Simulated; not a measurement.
Computed with DFT PBE, scalar-relativistic, plane waves, PAW. All cells share a 420 eV cutoff and Γ-centred k meshes spaced at most about 0.3 Å⁻¹ (2π included). No spin polarisation.

All energies are static (0 K, no zero-point motion).

Two forms of Y3AlN4 were relaxed alike.

A.

```
CELL_PARAMETERS angstrom
3.40654 0.00000 0.00000
0.00000 3.40654 0.00000
0.00000 0.00000 9.36473
ATOMIC_POSITIONS crystal
Y 0.50000 0.50000 0.23358
Y 0.00000 0.00000 0.50000
Y 0.50000 0.50000 0.76642
Al 0.00000 0.00000 0.00000
N 0.00000 0.00000 0.22555
N 0.50000 0.50000 0.50000
N 0.00000 0.00000 0.77445
N 0.50000 0.50000 0.00000
```

B.

```
CELL_PARAMETERS angstrom
3.42235 0.00000 0.00000
0.00000 6.68377 0.00000
-0.12395 0.00000 4.95168
ATOMIC_POSITIONS crystal
Y 0.49676 0.74456 0.48647
Y 0.96416 0.00000 0.99011
Y 0.49676 0.25544 0.48647
Al 0.17345 0.50000 0.93729
N 0.97856 0.00000 0.50356
N 0.44093 0.25615 0.01326
N 0.00850 0.50000 0.56957
N 0.44093 0.74386 0.01326
```

Task: Which is lower in energy, and by how much?

Result: B is lower, by 51 meV/atom. A has Y and Al ordered on rock salt sites, space group P4/mmm (No. 123), 13.6 Å³/atom and a gap of 0.28 eV on its mesh; B has Y and Al ordered on rock salt sites, space group Pm (No. 6), 14.2 Å³/atom and a gap of 0.97 eV. Counting N atoms around Al and Y (those within 1.25 times the shortest such distance or 1.15 times the sum of covalent radii, 1.27 where that leaves under three; a plus sign parts nearer from farther groups; a slash parts the counts of unlike sites), A has Y 1+5/6, Al 2+4 and B has Y 6, Al 3. The lower one is the more open, so pressure narrows the difference. Origin: A, invented; B, invented, then shaken at random and relaxed again.

Kohn–Sham gaps at this level usually fall short of measured ones. Cells relaxed within their symmetry can be saddle points.
